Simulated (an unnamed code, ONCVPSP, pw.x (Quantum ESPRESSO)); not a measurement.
**Equation-of-state test of one ONCV potential (aluminium)**

aluminium, optimised norm-conserving Vanderbilt (ONCV), made with ONCVPSP 4.0.1.1 (patched build) (LDA (Perdew-Wang 92), scalar-relativistic). Core [Ne], reference 3s2 3p1. Waves: 3s: rc 1.65 bohr, ncon 4, nbas 8, qcut 3.4 1/bohr, 2 projectors, debl 3.4 Ha; 3p: rc 2.85 bohr, ncon 5, nbas 9, qcut 3.5 1/bohr, 2 projectors, debl 2.8 Ha; d scattering state at 0.07 Ha: rc 3.05 bohr, ncon 3, nbas 7, qcut 2.8 1/bohr, 1 projector. Local part: polynomial inside 1.05 bohr (lpopt 5, dvloc0 0 Ha). Core correction: Teter function, fcfact 5.75, rcfact 1.4.

Crystal test: fcc Al in pw.x 7.5, no spin, 14³ k-points, Fermi–Dirac smearing 0.01 Ry, cutoffs 50/200 Ry. The reference is all-electron LAPW (unnamed code) with the same functional, mesh and smearing; V0 and B0 come from Birch–Murnaghan fits to the pressures at five volumes. Errors are pseudo minus all-electron; Δ is the rms difference of the E(V) curves that follow from these fits, minima aligned, over ±6 % about the mean V0. Mesh and smearing are coarse, so the numbers serve the comparison and aren't converged zero-temperature values; the lattice is a test structure that the element need not adopt.

All-electron: a0 = 3.983 Å (V0 = 15.80 Å³/atom), B0 = 82.8 GPa.

**Question.** How far does the potential miss the all-electron equation of state?

**Answer.** mean pressure error (GPa): -0.41; a0 (Å): 3.977; a0 error (%): -0.17; B0 error (%): -1.3; Δ (meV/atom): 1.4. The largest radius (3.05 bohr) exceeds half the bond length (2.66 bohr), so the spheres overlap, which is one possible source of error among others. The generator flags a localised state at positive energy (d at 23 eV).

```csv
V (Å³/atom),P all-electron (GPa),P pseudo (GPa)
15.050,4.50,3.93
15.446,1.97,1.50
15.842,-0.23,-0.62
16.238,-2.14,-2.46
16.634,-3.79,-4.06
```

**Question.** At the middle volume, how do free energy and pressure move when the wave cutoff is lowered (ecutrho kept at four times it)?

**Answer.**

```csv
cutoff (Ry),shift of F (meV/atom),shift of P (GPa)
22,+6.2,-0.08
30,+2.0,+0.02
40,+1.1,-0.01
```

Input at the middle volume:

```
&control
  calculation='scf', prefix='x', pseudo_dir='./', outdir='./tmp', tstress=.true., disk_io='none'
/
&system
  ibrav=0, nat=1, ntyp=1, ecutwfc=50, ecutrho=200, nbnd=8,
  occupations='smearing', smearing='fd', degauss=0.01
/
&electrons
  conv_thr=1e-09, mixing_beta=0.4, electron_maxstep=70
/
ATOMIC_SPECIES
Al 1.0 Al.UPF
CELL_PARAMETERS angstrom
  0.00000000 1.99339488 1.99339488
  1.99339488 0.00000000 1.99339488
  1.99339488 1.99339488 0.00000000
ATOMIC_POSITIONS crystal
Al 0.0000 0.0000 0.0000
K_POINTS automatic
14 14 14 0 0 0
```

```bash
pw.x < Al.scf.in > Al.scf.out
```

Lines of the output:

```
Message from routine setup:
     using ibrav=0 with symmetry is DISCOURAGED, use correct ibrav instead
     lattice parameter (alat)  =       5.3273  a.u.
     unit-cell volume          =     106.9071 (a.u.)^3
     number of electrons       =         3.00
     number of Kohn-Sham states=            8
     kinetic-energy cutoff     =      50.0000  Ry
     charge density cutoff     =     200.0000  Ry
     scf convergence threshold =      1.0E-09
     Exchange-correlation= SLA  PW   NOGX NOGC
     number of k points=   104  Fermi-Dirac smearing, width (Ry)=  0.0100
     iteration #  1     ecut=    50.00 Ry     beta= 0.40
     total energy              =      -4.94682868 Ry
     estimated scf accuracy    <       0.00617624 Ry
     iteration #  2     ecut=    50.00 Ry     beta= 0.40
     total energy              =      -4.94602311 Ry
     estimated scf accuracy    <       0.00200374 Ry
     iteration #  3     ecut=    50.00 Ry     beta= 0.40
     total energy              =      -4.94609528 Ry
     estimated scf accuracy    <       0.00000323 Ry
     iteration #  4     ecut=    50.00 Ry     beta= 0.40
     c_bands:  1 eigenvalues not converged
     c_bands:  1 eigenvalues not converged
     c_bands:  1 eigenvalues not converged
     c_bands:  1 eigenvalues not converged
     total energy              =      -4.94610574 Ry
     estimated scf accuracy    <       0.00000002 Ry
     iteration #  5     ecut=    50.00 Ry     beta= 0.40
     c_bands:  1 eigenvalues not converged
     total energy              =      -4.94610581 Ry
     estimated scf accuracy    <          2.8E-09 Ry
     iteration #  6     ecut=    50.00 Ry     beta= 0.40
     the Fermi energy is     8.1327 ev
!    total energy              =      -4.94610581 Ry
     estimated scf accuracy    <          4.7E-11 Ry
     smearing contrib. (-TS)   =      -0.00202080 Ry
     The total energy is F=E-TS. E is the sum of the following terms:
     one-electron contribution =       3.03165655 Ry
     hartree contribution      =       0.00774949 Ry
     xc contribution           =      -2.50644255 Ry
     ewald contribution        =      -5.47704851 Ry
     convergence has been achieved in   6 iterations
          total   stress  (Ry/bohr**3)                   (kbar)     P=       -6.21
     Message from routine punch:
     Nothing written, as per user request (disk_io='none')
```

The run at the middle volume (104 k-points, 6 iterations) took about 10 s on one core of a shared host (Neoverse-N1, 64 threads, 124 GiB, load 46).
